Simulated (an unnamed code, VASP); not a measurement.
**Two plane-wave programs on CsH**

```
Cs H
1.0
     0.00000    6.37600    6.37600
     6.37600    0.00000    6.37600
     6.37600    6.37600    0.00000
Cs H
8 8
Direct
  0.00000 0.00000 0.00000
  0.00000 0.00000 0.50000
  0.00000 0.50000 0.00000
  0.00000 0.50000 0.50000
  0.50000 0.00000 0.00000
  0.50000 0.00000 0.50000
  0.50000 0.50000 0.00000
  0.50000 0.50000 0.50000
  0.25000 0.25000 0.25000
  0.25000 0.25000 0.75000
  0.25000 0.75000 0.25000
  0.25000 0.75000 0.75000
  0.75000 0.25000 0.25000
  0.75000 0.25000 0.75000
  0.75000 0.75000 0.25000
  0.75000 0.75000 0.75000
```

Alike in both runs: task electric field gradients; functional PBE; k mesh 3 × 3 × 3; no spin polarisation.

|  | VASP | unnamed code |
| --- | --- | --- |
| version | VASP 6.6.1 | unnamed code |
| potentials or method | VASP PAW PBE potentials, release 64 (Cs_sv, H) | plane-wave PAW, scalar-relativistic |
| plane-wave cutoff (eV) | 520 | 420 |
| occupations | gaussian, width 0.01 eV | fixed |
| valence electrons in the cell | 80 | 80 |

The unnamed code gave:

```
gap on the k mesh at the Fermi level (eV)                      : 2.33
Vzz of the field gradient on the site that differs most (V/Å²) : 0.0
```

Task: Which values does VASP return?

Result: gap on the k mesh at the Fermi level (eV): 2.31; Vzz of the field gradient on the site that differs most (V/Å²): 0.0.

The unnamed code warned: «gradients_without_spin_orbit».

Caveats: spin-orbit coupling is left out, which moves the levels of the heavy elements. As with any semilocal functional, this PBE gap is likely too small.

How long it took:

|  | VASP | unnamed code |
| --- | --- | --- |
| wall time | not given | 18 s |
| run on | 1 core | 1 thread |
| processor | AMD EPYC 9R45 (Zen 5) | Intel Xeon Platinum 8375C (Ice Lake) |
| launch command | `mpirun -np 1 vasp_std > vasp.out` | `dft run input.yaml --threads 1 --pin off --max-ram 2560MiB --backend cpu --events-out ev --progress --plain --runs-dir out` |

Each run was timed once on a shared host, so it is rough. A run may also have computed things that aren't shown. The unnamed code was a development build.
